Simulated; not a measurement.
## Al₄CoNi₃: competing structures

Method: DFT PBE, scalar-relativistic, plane waves, PAW. Settings: cutoff 420 eV, Γ-centred meshes spaced at most about 0.3 Å⁻¹, and about 0.25 Å⁻¹ or finer for metals (2π included), Gaussian smearing. Spin is collinear.

Energies over the elements count from the elements' standard structures at the same level, with no fitted energy shifts.

These are static total energies at zero pressure. Only the structures computed here compete, so a lower one can exist. For metals, differences of a few meV/atom aren't resolved. Another magnetic order may lie lower.

Invented guesses were relaxed alike, and ends that match in structure, energy and magnetic state were merged. ΔE counts from the first row. Coordination counts all near atoms (those within 1.25 times the shortest distance at each site; a plus sign parts nearer from farther groups). The ends were matched against large subsets of the Crystallography Open Database and the Materials Project, so a missing match doesn't prove that a structure is unreported.

| # | reached from | type and space group | atoms | Å³/atom | coordination | ΔE (meV/atom) | gap on mesh (eV) | moments | in databases |
| --- | --- | --- | --- | --- | --- | --- | --- | --- | --- |
| 1 | Ni/Co ordered on a cell of AlNi | P4/mmm (No. 123) | 8 | 12.0 | Al 8+6, Co 8+6, Ni 8+6 | 0 | 0.00 | parallel, 0.3 μB | no match |
| 2 | Ni/Co ordered on a cell of AlNi | P4/mmm (No. 123) | 8 | 12.0 | Al 8+6, Co 8+6, Ni 8+6 | 3 | 0.00 | parallel, 0.7 μB | no match |
| 3 | Ni/Co ordered on a cell of AlNi | P4/mmm (No. 123) | 8 | 12.0 | Al 8+6, Co 8+6, Ni 8+6 | 10 | 0.00 | parallel, 0.6 μB | no match |

The first two are tied within the noise. The first: Space group P4/mmm (No. 123), tetragonal, a = 2.877 Å, c = 11.590 Å. Around Al on its first site lie 4 Co at 2.48 Å, 4 Ni at 2.50 Å and 6 Al at 2.83–2.92 Å; around Al on its second site lie 8 Ni at 2.50–2.51 Å and 6 Al at 2.88–2.92 Å; Ni on a site of symmetry 4mm is surrounded by 8 Al at 2.50–2.51 Å, 1 Co at 2.87 Å and 5 Ni at 2.88–2.92 Å; around Ni on a site of symmetry 4/mmm lie 8 Al at 2.50 Å and 6 Ni at 2.88–2.92 Å; Co is surrounded by 8 Al at 2.48 Å, 2 Ni at 2.87 Å and 4 Co at 2.88 Å. Its energy over the elements is −0.63 eV/atom. A negative formation energy is needed for stability but isn't enough: competing phases decide. An observed structure of this formula, if there is one, may be missing.

```cif
data_structure
_symmetry_space_group_name_H-M 'P4/mmm'
_symmetry_Int_Tables_number 123
_cell_length_a 2.8775
_cell_length_b 2.8775
_cell_length_c 11.5904
_cell_angle_alpha 90.000
_cell_angle_beta 90.000
_cell_angle_gamma 90.000
_cell_volume 95.97
loop_
_atom_site_label
_atom_site_type_symbol
_atom_site_symmetry_multiplicity
_atom_site_Wyckoff_symbol
_atom_site_fract_x
_atom_site_fract_y
_atom_site_fract_z
_atom_site_occupancy
Al1 Al 2 g 0.00000 0.00000 0.62201 1
Al2 Al 2 g 0.00000 0.00000 0.87434 1
Ni1 Ni 2 h 0.50000 0.50000 0.74767 1
Ni2 Ni 1 c 0.50000 0.50000 0.00000 1
Co1 Co 1 d 0.50000 0.50000 0.50000 1
```

The second: Space group P4/mmm (No. 123), tetragonal, a = 5.756 Å, c = 2.901 Å. Al is surrounded by 2 Co at 2.49 Å, 6 Ni at 2.50–2.51 Å and 6 Al at 2.86–2.90 Å; Ni on a site of symmetry mmm has 8 Al at 2.50 Å, 2 Co at 2.88 Å and 4 Ni at 2.88–2.90 Å; Ni on a site of symmetry 4/mmm is surrounded by 8 Al at 2.51 Å and 6 Ni at 2.88–2.90 Å; Co is surrounded by 8 Al at 2.49 Å, 4 Ni at 2.88 Å and 2 Co at 2.90 Å. Counting all near atoms, the first and the second both have Al 8+6, Co 8+6, Ni 8+6. Cells relaxed within their symmetry can be saddle points.
